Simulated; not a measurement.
An input:

```yaml
crystal:
  lattice:
    - [3.7833702964, 0.0, 0.0]
    - [-1.8916851482, 3.2764947886, 0.0]
    - [0.0, 0.0, 6.1090211926]
  atoms:
    - { symbol: La, position: [0.3333333333, 0.6666666667, 0.25] }
    - { symbol: La, position: [0.6666666667, 0.3333333333, 0.75] }
hamiltonian:
  xc: pbe
  pseudopotentials:
    kind: paw
    paw:
      La: "pseudopotentials/La.paw"
basis:
  ecutwfc: 420
  fft_grid_basis: typed
kpoints:
  mp_grid: { grid: [5, 5, 3], shift: [0, 0, 0] }
magnetization:
  spin_polarized: false
scf:
  occupations: { method: fermi_dirac, width: 0.1 }
output:
  write_density: true
  write_potential: true
  elf: true
  volumetric_format: npy
```

Output

```
Engine: dft, aarch64-unknown-linux-gnu
Pseudopotentials: kind: paw
Pseudopotential: La, paw, valence charge 11, recommended cutoff 420 eV (normal) 
Functional definition: PBE
  parameter kappa = 0.804
  parameter beta = 0.06672455060314922
  exchange = pbe_x(kappa = kappa, mu = beta*pi^2/3)
  correlation = pbe_c(beta = beta)
Crystal: 2 atoms, lattice volume = 75.729 Å³
Basis set: ecut = 420 eV, 1473 PW (Γ)
Bands: 15, of which v1, the nominal top of the filled ones, is band 11 counted from 1 (10 counted from 0)
Symmetry: 24 space group operations
Space group: P63/mmc (ITA 194), of the structure as read, at distance tolerance 4.2e-5 Å
k-points: 10 of 75
Non-local potential: La, projectors of the file, l = 0: 3, l = 1: 2, l = 2: 2, l = 3: 3
PAW form: soft (Blöchl's): semilocal exchange-correlation on the pseudo side does not see the compensation charge
PAW one-centre angular grid: La, 590 points (default); XC on 64 Gauss nodes
Initial density: superposition of atomic densities (neutral atoms: chi_scale 0, normalization atom), corrected by the library's trained network
Initial wavefunctions: pseudopotential atomic-orbital guess
Functional: x = pbe(κ = 0.804, μ = 0.2195149727645171), c = pbe(β = 0.06672455060314922)
SCF iter   1: F=—  HF=-12500.197617 eV  |F-HF|=—  |Δ(HF+E_count)|=         —  Δρ=2.41e-3  dr2=1.62e-3  ethr=1.77e-3  ⟨swp⟩=6.3  Hψ=802  notcnv=0
SCF iter   2: F=—  HF=-12500.198658 eV  |F-HF|=—  |Δ(HF+E_count)|=   1.04e-3  Δρ=1.43e-3  dr2=6.26e-4  ethr=7.38e-6  ⟨swp⟩=2.0  Hψ=336  notcnv=0
SCF iter   3: F=—  HF=-12500.199768 eV  |F-HF|=—  |Δ(HF+E_count)|=   1.11e-3  Δρ=1.87e-4  dr2=1.66e-5  ethr=2.85e-6  ⟨swp⟩=2.0  Hψ=261  notcnv=0
SCF iter   4: F=—  HF=-12500.199767 eV  |F-HF|=—  |Δ(HF+E_count)|=   1.04e-6  Δρ=4.75e-5  dr2=1.47e-6  ethr=7.52e-8  ⟨swp⟩=2.0  Hψ=275  notcnv=0
SCF iter   5: F=—  HF=-12500.199768 eV  |F-HF|=—  |Δ(HF+E_count)|=   8.80e-7  Δρ=1.43e-5  dr2=1.81e-7  ethr=6.67e-9  ⟨swp⟩=2.7  Hψ=273  notcnv=0
SCF iter   6: F=-12500.199768 eV  HF=-12500.199768 eV  |F-HF|=1.78e-9  |Δ(HF+E_count)|=   2.13e-8  Δρ=3.06e-6  dr2=7.92e-9  ethr=4.55e-10  ⟨swp⟩=5.9  Hψ=538  notcnv=0
SCF 1 converged in 6 iterations: F = -12500.199768 eV  dr2 = 7.92e-9
SCF converged after 6 iterations
Free energy (F): -12500.199768 eV
Harris-Foulkes:  -12500.199768 eV  (|F-HF|=1.78e-9)
Internal energy: -12500.076546 eV  (E = F + TS)
E sigma→0 (E₀):  -12500.138157 eV
Entropy (-TS):   -0.123222 eV (-61.611 meV/atom)
Fermi energy:    10.747194 eV
--- Per-component energies (eV) ---
  E_band       = -96.305087
  E_kinetic    = 385.145007
  E_local      = -681.687114  (includes V_loc(G=0)·N_el)
  E_nonlocal   = 189.394362
  E_hartree    = 215.451853
  E_xc         = -278.116688
  E_vxc        = -294.406516  (∫ρ·V_xc dr)
  E_paw        = -10831.707663  (= ΣΔE_a)
  E_vpaw       = -125.656422  (= ΣTr[D̂ρ^β])
  E_aug_tail   = -0.000000  (compensation charges beyond the density's cutoff)
  E_ewald      = -1498.556303
  E_smearing   = -0.123222  (= −TS)
  E_closure    = 0.000000  (closes the sum)
  Σ components = -12500.199768   (vs F -12500.199768, Δ=0.00e0)
--- Band table (eV; the first three rows and the last of 10) ---
  k-point 0: bands = ["-22.0957", "-21.9066", "-6.4164", "-5.2835", "-5.2835", "-5.1059", "-5.1059", "-5.0774", "7.5682", "9.0424", "11.8428", "12.0843", "12.0843", "12.2193", "12.3089"]
  k-point 1: bands = ["-22.0495", "-21.9549", "-6.1116", "-5.4463", "-5.2398", "-5.2398", "-5.1510", "-5.1510", "8.3073", "9.1180", "11.4962", "11.6765", "12.0798", "12.0798", "12.1021"]
  k-point 2: bands = ["-22.0410", "-21.8827", "-6.2647", "-5.6439", "-5.4661", "-5.3932", "-5.1561", "-5.1452", "8.4799", "9.7344", "10.9810", "11.2331", "11.7347", "12.0129", "12.2712"]
  k-point 9: bands = ["-21.8865", "-21.8672", "-6.2532", "-6.1607", "-5.8067", "-5.6308", "-5.4318", "-5.3184", "9.5174", "10.1616", "10.4699", "10.8668", "11.2684", "11.9939", "12.3547"]
```

Launched by

```sh
dft run input.yaml --threads 4 --pin off --max-ram 8192MiB --backend cpu --events-out ev --progress --plain --runs-dir out
```

On 4 threads of Arm Neoverse V1 (shared host) this took about 0.45 s of wall time and 1.2 s of CPU time, with 0.32 GiB at the peak.
